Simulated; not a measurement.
A strain series on rocksalt MgTe with PBE; the unstrained cell is the r2SCAN minimum. No spin polarisation and no zero-point or thermal motion; the cell was built from a prototype and may be hypothetical.

Input of the unstrained run:
```yaml
crystal:
  lattice:
    - [0.0, 2.9754042787, 2.9754042787]
    - [2.9754042787, 0.0, 2.9754042787]
    - [2.9754042787, 2.9754042787, 0.0]
  atoms:
    - { symbol: Mg, position: [0.0, 0.0, 0.0] }
    - { symbol: Te, position: [0.5, 0.5, 0.5] }
kpoints:
  mp_grid: { grid: [8, 8, 8] }
  band_path:
    path:
      - [0.0, 0.0, 0.0]
      - [0.5, 0.0, 0.5]
      - [0.625, 0.25, 0.625]
      - [0.375, 0.375, 0.75]
      - [0.5, 0.5, 0.5]
      - [0.5, 0.25, 0.75]
      - [-0.070312, 0.0, 0.070313]
      - [0.0, 0.5, 0.5]
    npoints: 1
hamiltonian:
  xc: pbe
scf:
  occupations: { method: fermi_dirac, width: 0.02 }
  n_extra_bands: 4
output:
  forces: true
  stress: true
  eigenvalues: true
  write_density: true
  write_potential: true
  elf: true
  volumetric_format: npy
```

Its main results, and the levels near the gap at the points of the path (eV from the Fermi energy, bands numbered from 0, names kept under strain):
```
Crystal: 2 atoms, lattice volume = 52.683 Å³
Basis set: ecut = 420 eV, 965 PW (Γ)
Symmetry: 48 space group operations
Space group: Fm-3m (ITA 225)
k-points: 29 of 512
Free energy (F): -8905.393427 eV
Fermi energy:    7.887843 eV
--- Stress (GPa, compression-positive) ---
        0.582158       0.000000       0.000000
        0.000000       0.582158       0.000000
        0.000000       0.000000       0.582158
  P = ⅓ Tr σ = 0.5822 GPa (5.822 kbar)
```
```tsv
point	band_10	band_11	band_12	band_13	band_14	band_15
Γ	-0.235	-0.235	-0.235	1.945	5.798	5.798
X	-4.299	-2.041	-2.041	0.220	2.879	9.797
U	-3.856	-3.600	-1.674	1.512	4.995	6.905
K	-3.856	-3.600	-1.674	1.512	4.995	6.905
L	-5.060	-0.744	-0.744	2.955	4.230	4.230
W	-3.443	-3.443	-2.961	3.023	5.059	6.192
(-0.070,0,0.070)	-1.227	-0.503	-0.230	2.808	5.483	5.953
(0,1/2,1/2)	-4.299	-2.041	-2.041	0.220	2.879	9.797
```

Uniaxial +5.0 % along z, other directions held. The input changes in these blocks:
```yaml
crystal:
  lattice:
    - [0.0, 2.9754042787, 3.1241744926]
    - [2.9754042787, 0.0, 3.1241744926]
    - [2.9754042787, 2.9754042787, 0.0]
  atoms:
    - { symbol: Mg, position: [0.0, 0.0, 0.0] }
    - { symbol: Te, position: [0.5, 0.5, 0.5] }
kpoints:
  mp_grid: { grid: [8, 8, 8] }
  band_path:
    path:
      - [0.0, 0.0, 0.0]
      - [0.5, 0.0, 0.5]
      - [0.625, 0.25, 0.625]
      - [0.375, 0.375, 0.75]
      - [0.5, 0.5, 0.5]
      - [0.5, 0.25, 0.75]
      - [0.0, 0.5, 0.5]
    npoints: 1
```

```
Crystal: 2 atoms, lattice volume = 55.317 Å³
Basis set: ecut = 420 eV, 1079 PW (Γ)
Symmetry: 16 space group operations
Space group: I4/mmm (ITA 139)
k-points: 59 of 512
Free energy (F): -8905.371068 eV
Fermi energy:    7.293320 eV
--- Stress (GPa, compression-positive) ---
       -0.567909       0.000000       0.000000
        0.000000      -0.567909       0.000000
        0.000000       0.000000      -2.936502
  P = ⅓ Tr σ = -1.3574 GPa (-13.574 kbar)
```
```tsv
point	band_10	band_11	band_12	band_13	band_14	band_15
Γ	-0.347	-0.347	-0.093	1.637	5.558	5.956
X	-4.065	-2.212	-1.783	0.107	2.972	8.717
U	-3.654	-3.411	-1.639	1.376	4.858	6.617
K	-3.618	-3.479	-1.462	1.694	5.165	6.730
L	-4.829	-0.800	-0.640	2.854	4.077	4.379
W	-3.211	-3.203	-2.937	3.015	5.094	6.213
(0,1/2,1/2)	-4.065	-2.212	-1.783	0.107	2.972	8.717
```

PBE: the gap goes from 0.450 to 0.199 eV (-0.251 eV); the edges go from Γ–K (0.19) → X to Γ → X.

Xy shear, engineering strain (angle) -5.0 %. The input changes in these blocks:
```yaml
crystal:
  lattice:
    - [-0.074385107, 2.9754042787, 2.9754042787]
    - [2.9754042787, -0.074385107, 2.9754042787]
    - [2.9010191717, 2.9010191717, 0.0]
  atoms:
    - { symbol: Mg, position: [0.0, 0.0, 0.0] }
    - { symbol: Te, position: [0.5, 0.5, 0.5] }
kpoints:
  mp_grid: { grid: [8, 8, 8] }
  band_path:
    path:
      - [0.0, 0.0, 0.0]
      - [0.5, 0.0, 0.5]
      - [0.625, 0.25, 0.625]
      - [0.375, 0.375, 0.75]
      - [0.5, 0.5, 0.5]
      - [0.5, 0.25, 0.75]
      - [0.5, 0.5, 0.0]
    npoints: 1
output:
  forces: true
  stress: true
  eigenvalues: true
```

```
Crystal: 2 atoms, lattice volume = 52.650 Å³
Basis set: ecut = 420 eV, 997 PW (Γ)
Symmetry: 8 space group operations
Space group: Immm (ITA 71)
k-points: 95 of 512
Free energy (F): -8905.380770 eV
Fermi energy:    7.995268 eV
--- Stress (GPa, compression-positive) ---
        0.667824       1.527997       0.000000
        1.527997       0.667824       0.000000
        0.000000       0.000000       0.525885
  P = ⅓ Tr σ = 0.6205 GPa (6.205 kbar)
```
```tsv
point	band_10	band_11	band_12	band_13	band_14	band_15
Γ	-0.568	-0.344	-0.080	1.812	5.359	5.745
X	-4.398	-2.139	-2.134	0.127	2.781	9.446
U	-3.955	-3.695	-1.770	1.420	4.897	6.729
K	-3.935	-3.565	-2.029	1.189	5.314	6.661
L	-5.091	-1.027	-0.871	2.682	3.866	4.124
W	-3.559	-3.542	-3.035	2.895	4.858	6.101
(1/2,1/2,0)	-4.400	-2.427	-1.828	0.081	2.836	9.708
```

PBE: the gap goes from 0.450 to 0.160 eV (-0.290 eV); the X points, equivalent before, split by 47 meV, and the conduction bottom lies at those like (1/2, 1/2, 0); the edges go from Γ–K (0.19) → X to Γ → X.

Uniaxial -1.5 % along [111], other directions held. The input changes in these blocks:
```yaml
crystal:
  lattice:
    - [-0.0297540428, 2.9456502359, 2.9456502359]
    - [2.9456502359, -0.0297540428, 2.9456502359]
    - [2.9456502359, 2.9456502359, -0.0297540428]
  atoms:
    - { symbol: Mg, position: [0.0, 0.0, 0.0] }
    - { symbol: Te, position: [0.5, 0.5, 0.5] }
kpoints:
  mp_grid: { grid: [8, 8, 8] }
  band_path:
    path:
      - [0.0, 0.0, 0.0]
      - [0.5, 0.0, 0.5]
      - [0.625, 0.25, 0.625]
      - [0.375, 0.375, 0.75]
      - [0.5, 0.5, 0.5]
      - [0.5, 0.25, 0.75]
      - [0.0, 0.5, 0.5]
    npoints: 1
output:
  forces: true
  stress: true
  eigenvalues: true
```

```
Crystal: 2 atoms, lattice volume = 51.892 Å³
Basis set: ecut = 420 eV, 965 PW (Γ)
Symmetry: 12 space group operations
Space group: R-3m (ITA 166)
k-points: 65 of 512
Free energy (F): -8905.387198 eV
Fermi energy:    8.120118 eV
--- Stress (GPa, compression-positive) ---
        1.341579       0.306879       0.306879
        0.306879       1.341579       0.306879
        0.306879       0.306879       1.341579
  P = ⅓ Tr σ = 1.3416 GPa (13.416 kbar)
```
```tsv
point	band_10	band_11	band_12	band_13	band_14	band_15
Γ	-0.319	-0.319	-0.172	2.002	5.680	5.680
X	-4.417	-2.177	-2.054	0.192	2.799	9.848
U	-3.963	-3.670	-1.798	1.439	5.046	6.886
K	-3.963	-3.670	-1.798	1.439	5.046	6.886
L	-5.136	-0.864	-0.864	2.835	4.104	4.104
W	-3.558	-3.539	-3.042	3.030	5.046	6.170
(0,1/2,1/2)	-4.417	-2.177	-2.054	0.192	2.799	9.848
```

PBE: the gap goes from 0.450 to 0.364 eV (-0.086 eV); the edges go from Γ–K (0.19) → X to Γ → X.

Epitaxial +1.5 % in the xy plane, free normal strain -0.86 %. The input changes in these blocks:
```yaml
crystal:
  lattice:
    - [0.0, 3.0200353429, 2.9497061548]
    - [3.0200353429, 0.0, 2.9497061548]
    - [3.0200353429, 3.0200353429, 0.0]
  atoms:
    - { symbol: Mg, position: [0.0, 0.0, 0.0] }
    - { symbol: Te, position: [0.5, 0.5, 0.5] }
kpoints:
  mp_grid: { grid: [8, 8, 8] }
  band_path:
    path:
      - [0.0, 0.0, 0.0]
      - [0.5, 0.0, 0.5]
      - [0.625, 0.25, 0.625]
      - [0.375, 0.375, 0.75]
      - [0.5, 0.5, 0.5]
      - [0.5, 0.25, 0.75]
      - [0.5, 0.5, 0.0]
    npoints: 1
output:
  forces: true
  stress: true
  eigenvalues: true
```

```
Crystal: 2 atoms, lattice volume = 53.806 Å³
Basis set: ecut = 420 eV, 1049 PW (Γ)
Symmetry: 16 space group operations
Space group: I4/mmm (ITA 139)
k-points: 59 of 512
Free energy (F): -8905.390144 eV
Fermi energy:    7.599442 eV
--- Stress (GPa, compression-positive) ---
       -0.840513       0.000000       0.000000
        0.000000      -0.840513       0.000000
        0.000000       0.000000       0.639673
  P = ⅓ Tr σ = -0.3471 GPa (-3.471 kbar)
```
```tsv
point	band_10	band_11	band_12	band_13	band_14	band_15
Γ	-0.312	-0.171	-0.171	1.834	5.771	5.771
X	-4.170	-2.040	-1.829	0.270	2.987	9.368
U	-3.731	-3.512	-1.574	1.578	5.058	6.824
K	-3.740	-3.467	-1.673	1.419	4.908	6.854
L	-4.929	-0.741	-0.668	2.947	4.150	4.351
W	-3.352	-3.349	-2.819	2.895	4.974	6.088
(1/2,1/2,0)	-4.164	-2.032	-2.032	0.153	2.919	9.596
```

PBE: the gap goes from 0.450 to 0.324 eV (-0.126 eV); the X points, equivalent before, split by 117 meV, and the conduction bottom lies at those like (1/2, 1/2, 0); the edges go from Γ–K (0.19) → X to Γ → X.

Spin-orbit coupling is left out, which matters wherever the heavy atoms make up the band edges.

Run times: 5 timed runs behind this (PBE single point; inputs of 2 atoms) took 1.9 to 3.3 s of wall time each (median 2.5 s), on 4 threads of Intel Xeon at 2.5 GHz (Skylake/Cascade Lake). Launch command: `dft run input.yaml --threads 4 --pin off --max-ram 4608MiB --backend cpu --events-out ev --progress --plain --runs-dir out`. The hosts were shared, so the times are rough. The program was a development build.
